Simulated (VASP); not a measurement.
The system is Cd2TeO.

```xyz
4
Lattice="4.5445 0.0000 0.0000 -2.2723 3.9357 0.0000 0.0000 0.0000 4.7718" Properties=species:S:1:pos:R:3 pbc="T T T"
Cd    0.0000    2.6238    0.0000
Cd    2.2723    1.3119    0.0000
Te    0.0000    0.0000    2.3859
O     0.0000    0.0000    0.0000
```

The cell was built by a generator and needn't be a form met in nature.

| Item | Value |
| --- | --- |
| Program | VASP 6.6.1 |
| Task | relaxation of cell and atoms |
| Functional | PBE |
| Potentials or basis | VASP PAW PBE potentials, release 64 (Cd, Te, O) |
| Cutoff | 520 eV |
| k mesh | 4 × 4 × 3 |
| Occupations | gaussian, width 0.15 eV |
| Spin | no spin polarisation |

At the start: pressure 6.2 GPa; volume 21.34 Å³/atom.

Question: How do energy, volume and symmetry change on relaxing?

Answer: Over 14 steps the energy falls by 120.7 meV/atom and the volume is 24.46 Å³/atom (+14.6 %); space group P6/mmm (No. 191, to 0.05 Å).

The path:
| step | energy change (eV) | largest force (eV/Å) | pressure (GPa) | volume (Å³) |
| --- | --- | --- | --- | --- |
| 1 | 0.0000 | 0.0000 | 6.23 | 85.35 |
| 2 | -0.2874 | 0.0000 | -1.93 | 95.86 |
| 3 | -0.2877 | 0.0000 | -1.66 | 95.41 |
| 4 | -0.3614 | 0.0000 | -0.58 | 93.41 |
| 5 | -0.4009 | 0.0000 | 1.12 | 91.16 |
| 6 | -0.2305 | 0.0000 | 7.92 | 86.41 |
| 7 | -0.4028 | 0.0000 | 1.62 | 90.76 |
| 8 | -0.4499 | 0.0000 | 0.99 | 93.15 |
| 9 | -0.4739 | 0.0000 | 0.98 | 95.07 |
| 10 | -0.4231 | 0.0000 | 1.35 | 98.74 |
| 11 | -0.4765 | 0.0000 | 1.07 | 95.61 |
| 12 | -0.4765 | 0.0000 | 1.13 | 96.05 |
| 13 | -0.4719 | 0.0000 | -1.57 | 100.02 |
| 14 | -0.4828 | 0.0000 | -0.30 | 97.84 |

Final structure:
```
Cd Te O
1.0
     5.17288    0.00000    0.00000
    -2.58644    4.47985    0.00000
     0.00000    0.00000    4.22212
Cd Te O
2 1 1
Cartesian
  0.0000 2.9866 0.0000
  2.5864 1.4933 0.0000
  0.0000 0.0000 2.1111
  0.0000 0.0000 0.0000
```

Caveat: the k mesh is coarse (spacing up to 0.44 Å⁻¹), so the values aren't converged.

The PBE cell relaxation behind this (4 atoms in its input) needed 54 s (wall time) on one MPI rank of AMD EPYC 9R45 (Zen 5). Launch command: `mpirun -np 1 vasp_std > vasp.out`. The host was shared, so the time is rough.
